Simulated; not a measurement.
## Structure types of GaAs compared at 58 GPa

Structure types of GaAs are relaxed in primitive cells with their symmetry kept at 58 GPa, on PAW files; LAPW relaxes the small cells further and takes the PAW cell for the others (marked *). The enthalpy is E + pV at zero temperature, without zero-point motion. Only the types listed were tried, and differences under about 5 meV/atom are mesh noise. The real phase may be another.

Computed with an electronic-structure code; functional PBE, scalar-relativistic. Settings: Fermi–Dirac smearing of 0.1 eV, no spin polarisation. Methods: LAPW: all electrons, basis error target 0.5 meV/atom; PAW: frozen-core files, cutoff 420 eV.

k meshes: rocksalt 15×15×15, CsCl 15×15×15, zincblende 13×13×13, wurtzite 10×10×6, NiAs 11×11×7.

Q: Which type is lowest in enthalpy, and by how much?

A: CsCl, 25 meV/atom below rocksalt. The whole table:

```json
{"start type": "rocksalt", "ends as": "rocksalt, Fm-3m", "a, b, c (Å)": "4.788, 4.788, 4.788", "V (Å³/atom)": "13.72", "H − H(lowest), LAPW (meV/atom)": "24.7", "same, PAW": "24.8"}
{"start type": "CsCl", "ends as": "CsCl, Pm-3m", "a, b, c (Å)": "2.966, 2.966, 2.966", "V (Å³/atom)": "13.05", "H − H(lowest), LAPW (meV/atom)": "0.0", "same, PAW": "0.0"}
{"start type": "zincblende", "ends as": "zincblende, F-43m", "a, b, c (Å)": "5.043, 5.043, 5.043", "V (Å³/atom)": "16.03", "H − H(lowest), LAPW (meV/atom)": "746.7", "same, PAW": "749.0"}
{"start type": "wurtzite*", "ends as": "wurtzite, P6_3mc", "a, b, c (Å)": "3.525, 3.525, 5.947", "V (Å³/atom)": "16.00", "H − H(lowest), LAPW (meV/atom)": "750.9", "same, PAW": "753.3"}
{"start type": "NiAs*", "ends as": "NiAs, P6_3/mmc", "a, b, c (Å)": "3.264, 3.264, 5.956", "V (Å³/atom)": "13.73", "H − H(lowest), LAPW (meV/atom)": "83.1", "same, PAW": "83.3"}
```

Q: Split the lead of CsCl over rocksalt into energy and pV.

A: For rocksalt less CsCl: ΔE = -219.2 meV/atom, and p·ΔV = 58 GPa × +0.6736 Å³ × 6.242 meV/(GPa·Å³) = +243.8 meV/atom, together 24.6 meV/atom. CsCl wins by its smaller volume, against the internal energy.

Timing: 10 timed runs behind this (inputs of 2 to 4 atoms) needed 13 s to 3.2 min of wall time each (median 68 s), on one thread of Arm Neoverse V2. Launch command: `dft run input.yaml --threads 1 --pin off --max-ram 3584MiB --backend cpu --events-out ev --progress --plain --runs-dir out`. The hosts were shared, and the program was a development build.
